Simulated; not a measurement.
Property card for Sn₃GeSe₄

These are results of DFT PBE, scalar-relativistic, plane waves, PAW, not measurements.

Settings: cutoff 420 eV, Γ-centred mesh 6×6×6 on the computed 8-atom cell, Gaussian smearing of 0.10 eV; no spin polarisation.

The structure is relaxed at this level of theory with its symmetry kept, and needn't be the ground state of this composition.

Space group Pm-3m (No. 221). a = 5.972 Å, b = 5.972 Å, c = 5.972 Å, α = 90.00°, β = 90.00°, γ = 90.00°
```json
{"atom": "Sn", "site": "3c", "symmetry": "4/mm.m", "x": "0.5000", "y": "0.0000", "z": "0.5000"}
{"atom": "Ge", "site": "1a", "symmetry": "m-3m", "x": "0.0000", "y": "0.0000", "z": "0.0000"}
{"atom": "Se", "site": "1b", "symmetry": "m-3m", "x": "0.5000", "y": "0.5000", "z": "0.5000"}
{"atom": "Se", "site": "3d", "symmetry": "4/mm.m", "x": "0.0000", "y": "0.5000", "z": "0.0000"}
```

```json
{
  "Space group": "Pm-3m (No. 221)",
  "Volume per atom": "26.62 Å³",
  "Formation energy from the elements' standard states (uncorrected)": "-0.354 eV/atom",
  "Kohn–Sham band gap": "none (metal)",
  "Density of states at the Fermi level": "0.1 states/eV per cell",
  "Orbital (Löwdin) character within 0.5 eV of the Fermi level": "Se 4p 29 %, Ge 4p 24 %, Sn 5p 24 %, Sn 5s 13 %, Se 4s 7 %",
  "Bader charge by site (e)": "Sn (3 in the cell) 0.88, Ge (1 in the cell) 0.66, Se (1 in the cell) -0.86, Se (3 in the cell) -0.81"
}
```

Another cell of Sn3GeSe4 relaxed alike, in Pm, lies 19 meV/atom lower, so this cell isn't the stable form at this level.

The cell was found from a structure generator's guess, not taken from experiment. Löwdin shares on free-atom orbitals overweight diffuse shells.

Wall-clock times with 8 atoms in the input, where recorded: PBE single point, 74 s; PBE cell relaxation (2 runs), 23 s to 6 min each. They ran on one thread of Intel Xeon 6975P-C (Granite Rapids). Launch command: `dft run input.yaml --threads 1 --pin off --max-ram 2560MiB --backend cpu --events-out ev --progress --plain --runs-dir out`. Each time covers all that its run computed. The hosts were shared with other jobs. The program was a development build.
